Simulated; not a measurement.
Computed with an electronic-structure code, DFT PBE, scalar-relativistic, plane waves, PAW. All cells share a 420 eV cutoff and Γ-centred k meshes spaced at most about 0.3 Å⁻¹ (2π included). No spin polarisation.

All energies are static (0 K, no zero-point motion).

Compare these two cells of Al₂GaSb₃, each relaxed at this level.

A.

```yaml
crystal:
  lattice:
    - [4.38590, 0.00000, 0.00000]
    - [-2.19295, 3.79830, 0.00000]
    - [0.00000, 0.00000, 21.67245]
  atoms:
    - { symbol: Al, position: [0.00000, 0.00000, 0.16679] }
    - { symbol: Al, position: [0.66667, 0.33333, 0.99988] }
    - { symbol: Al, position: [0.66667, 0.33333, 0.33353] }
    - { symbol: Al, position: [0.66667, 0.33333, 0.66661] }
    - { symbol: Ga, position: [0.00000, 0.00000, 0.50043] }
    - { symbol: Ga, position: [0.00000, 0.00000, 0.83364] }
    - { symbol: Sb, position: [0.00000, 0.00000, 0.29155] }
    - { symbol: Sb, position: [0.00000, 0.00000, 0.62494] }
    - { symbol: Sb, position: [0.00000, 0.00000, 0.95815] }
    - { symbol: Sb, position: [0.66667, 0.33333, 0.12473] }
    - { symbol: Sb, position: [0.66667, 0.33333, 0.45839] }
    - { symbol: Sb, position: [0.66667, 0.33333, 0.79156] }
```

B.

```yaml
crystal:
  lattice:
    - [4.38572, 0.00000, 0.00000]
    - [-2.19286, 3.79815, 0.00000]
    - [0.00000, 0.00000, 21.67206]
  atoms:
    - { symbol: Al, position: [0.00000, 0.00000, 0.16686] }
    - { symbol: Al, position: [0.00000, 0.00000, 0.83311] }
    - { symbol: Al, position: [0.66667, 0.33333, 0.00005] }
    - { symbol: Al, position: [0.66667, 0.33333, 0.33361] }
    - { symbol: Ga, position: [0.00000, 0.00000, 0.50053] }
    - { symbol: Ga, position: [0.66667, 0.33333, 0.66676] }
    - { symbol: Sb, position: [0.00000, 0.00000, 0.29163] }
    - { symbol: Sb, position: [0.00000, 0.00000, 0.62501] }
    - { symbol: Sb, position: [0.00000, 0.00000, 0.95798] }
    - { symbol: Sb, position: [0.66667, 0.33333, 0.12482] }
    - { symbol: Sb, position: [0.66667, 0.33333, 0.45850] }
    - { symbol: Sb, position: [0.66667, 0.33333, 0.79134] }
```

Question: Which arrangement of the elements on these sites is preferred, and by what margin?

Answer: They are level within the accuracy (under 1 meV/atom apart). The two share one framework of sites and differ in which element sits where. A has Al and Ga ordered on wurtzite sites, space group P3m1 (No. 156), 30.1 Å³/atom and a gap of 0.26 eV on its mesh; B has Al and Ga ordered on wurtzite sites, space group P3m1 (No. 156), 30.1 Å³/atom and a gap of 0.40 eV. Counting Sb atoms around Al and Ga (those within 1.25 times the shortest such distance or 1.15 times the sum of covalent radii, 1.27 where that leaves under three), A and B both have Al 4, Ga 4. Both come from invented guesses. The lowest form computed isn't among them: it has Al and Ga ordered on zinc blende sites, space group P3m1 (No. 156), 30.1 Å³/atom and lies 8 meV/atom below the best shown.

Spin–orbit coupling, which can matter for Sb, is left out. Kohn–Sham gaps at this level usually fall short of measured ones. The missing spin–orbit coupling can work the other way here.
